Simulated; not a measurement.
# Cs$_{2}$CdCl$_{3}$ single point

input.yaml

```yaml
crystal:
  lattice:
    - [-0.000449, 5.402184, -0.00048]
    - [5.409542, -0.000449, 0.001971]
    - [2.701385, 2.701638, -8.671771]
  atoms:
    - { symbol: Cs, position: [0.356811, 0.372288, 0.285568] }
    - { symbol: Cs, position: [0.654447, 0.636845, 0.694889] }
    - { symbol: Cd, position: [0.97877, 0.98571, 0.006167] }
    - { symbol: Cl, position: [0.161309, 0.134462, 0.698005] }
    - { symbol: Cl, position: [0.861969, 0.848563, 0.293328] }
    - { symbol: Cl, position: [0.486302, 0.03091, 0.993291] }
kpoints:
  mp_grid: { grid: [4, 4, 2], shift: [0.5, 0.0, 0.5] }
magnetization:
  spin_polarized: true
scf:
  occupations: { method: fermi_dirac }
  lower_state_search: "off"
  max_iter: 200
hamiltonian:
  pseudopotentials: { kind: paw }
  xc: pbe
total_charge: -2
basis:
  ecutwfc: 420
  fft_grid_basis: typed
output:
  forces: true
  stress: true
  eigenvalues: true
  bader: true
  populations: true
  elf: true
  write_potential: true
  volumetric_format: npy
  dos:
    e_range: [-12, 8]
    de: 0.05
    projected: { site_lists: { Cd: [Cd], Cl: [Cl], Cs: [Cs] } }
checkpoint:
  read: saved_state
```

The saved state is an earlier solution for the same cell, perhaps on another mesh. The state carries no moments; the state need not be the lowest.

Output (shortened):

```
Pseudopotentials: kind: paw
Pseudopotential: Cs, paw, valence charge 9, recommended cutoff 420 eV (normal), Cs.paw
Pseudopotential: Cd, paw, valence charge 20, recommended cutoff 420 eV (normal), Cd.paw
Pseudopotential: Cl, paw, valence charge 7, recommended cutoff 420 eV (normal), Cl.paw
Functional definition: PBE
  exchange = pbe_x(kappa = kappa, mu = beta*pi^2/3)
  correlation = pbe_c(beta = beta)
Crystal: 6 atoms, lattice volume = 253.440 Å³
Basis set: ecut = 420 eV, 4945 PW (Γ), exchange–correlation on 80×80×128 points (8 copies of the dense FFT grid, shifted against one another)
Bands: 37, of which v1, the nominal top of the filled ones, is band 31 counted from 1 (30 counted from 0)
Symmetry: 1 space group operations
Space group: P1 (ITA 1), of the structure as read, at distance tolerance 6.3e-5 Å
k-points: 16 of 32 (time reversal used)
Initial density: read from a saved state, or passed on in memory by an earlier SCF of this step, an earlier step, the calling program or the single point that the run made first
Functional: x = pbe(κ = 0.804, μ = 0.2195), c = pbe(β = 0.0667)
SCF iter   1: F=—  Δρ=5.85e-4  dr2=6.63e-4  dr2_m=0.00e0  M=0.000 μB ∫|m|=0.000 μB
SCF iter   2: F=—  Δρ=4.14e-4  dr2=3.69e-4  dr2_m=0.00e0  M=0.000 μB ∫|m|=0.000 μB
SCF iter   3: F=—  Δρ=4.16e-5  dr2=5.25e-5  dr2_m=0.00e0  M=0.000 μB ∫|m|=0.000 μB
SCF iter   4: F=—  Δρ=2.69e-5  dr2=1.14e-5  dr2_m=0.00e0  M=0.000 μB ∫|m|=0.000 μB
SCF iter   5: F=—  Δρ=1.06e-5  dr2=1.65e-6  dr2_m=0.00e0  M=0.000 μB ∫|m|=0.000 μB
SCF iter   6: F=—  Δρ=3.15e-6  dr2=2.93e-7  dr2_m=0.00e0  M=0.000 μB ∫|m|=0.000 μB
SCF iter   7: F=-22831.3551 eV  Δρ=1.04e-6  dr2=4.36e-8  dr2_m=0.00e0  M=0.000 μB ∫|m|=0.000 μB
Magnetization: 0.0000 μB (30.5000 up, 30.5000 down)
Absolute magnetization: 0.0000 μB (∫|ρ↑−ρ↓|)
Spin contamination: 0.0000 ħ² per cell (⟨S²⟩ above its minimum at these occupations)
Per-site moments (μB) at R_I (Å): [(0.0, 1.4774), (0.0, 1.4369), (0.0, 1.0291), (0.0, 1.1043), (0.0, 1.0291), (0.0, 1.1161)]
Free energy (F): -22831.3551 eV
Harris-Foulkes:  -22831.3551 eV  (|F-HF|=5.49e-9)
Internal energy: -22831.2382 eV  (E = F + TS)
E sigma→0 (E₀):  -22831.2967 eV
Entropy (-TS):   -0.1169 eV (-19.488 meV/atom)
Fermi energy:    6.0510 eV
--- Per-component energies (eV) ---
  E_band       = -768.2744
  E_kinetic    = 1292.7512
  E_local      = -7001.7453  (includes V_loc(G=0)·N_el)
  E_nonlocal   = 180.9127
  E_hartree    = 3096.6897
  E_xc         = -862.1845
  E_vxc        = -860.5269  (∫ρ·V_xc dr)
  E_paw        = -16195.1523  (= ΣΔE_a)
  E_vpaw       = -573.0385  (= ΣTr[D̂ρ^β])
  E_aug_tail   = 0.0003  (compensation charges beyond the density's cutoff)
  E_ewald      = -3342.5101
  E_smearing   = -0.1169  (= −TS)
  E_deformation_potential = -18.2040  (in the stress; not in F)
--- Forces (eV/Å), atoms counted from 1 ---
  atom   1  Cs    -0.0275    -0.0109     0.3273
  atom   2  Cs     0.0345    -0.0110    -0.3977
  atom   3  Cd    -0.3811    -0.0809     0.7383
  atom   4  Cl     0.0642     0.0479     1.6769
  atom   5  Cl     0.1163     0.1035    -2.3433
  atom   6  Cl     0.1936    -0.0487    -0.0015
--- Stress (GPa, compression-positive) ---
       -2.9234      -0.0283      -0.0956
       -0.0283       1.1634      -0.0656
       -0.0956      -0.0656       3.4912
  P = ⅓ Tr σ = 0.5771 GPa (5.771 kbar)
```

Origin: a cell with a point defect, so it need not be a known compound. Caveats: the input typed no starting moments; an odd electron count with no moments left, so an order that this cell can't hold may lie lower; the k mesh is coarse if the cell is a metal; atoms or cell far from equilibrium; charged cell with a uniform background.

Run time: the run behind this (6 atoms in its input) took 55 s of wall time on one thread (processor not recorded). The program was a development build.
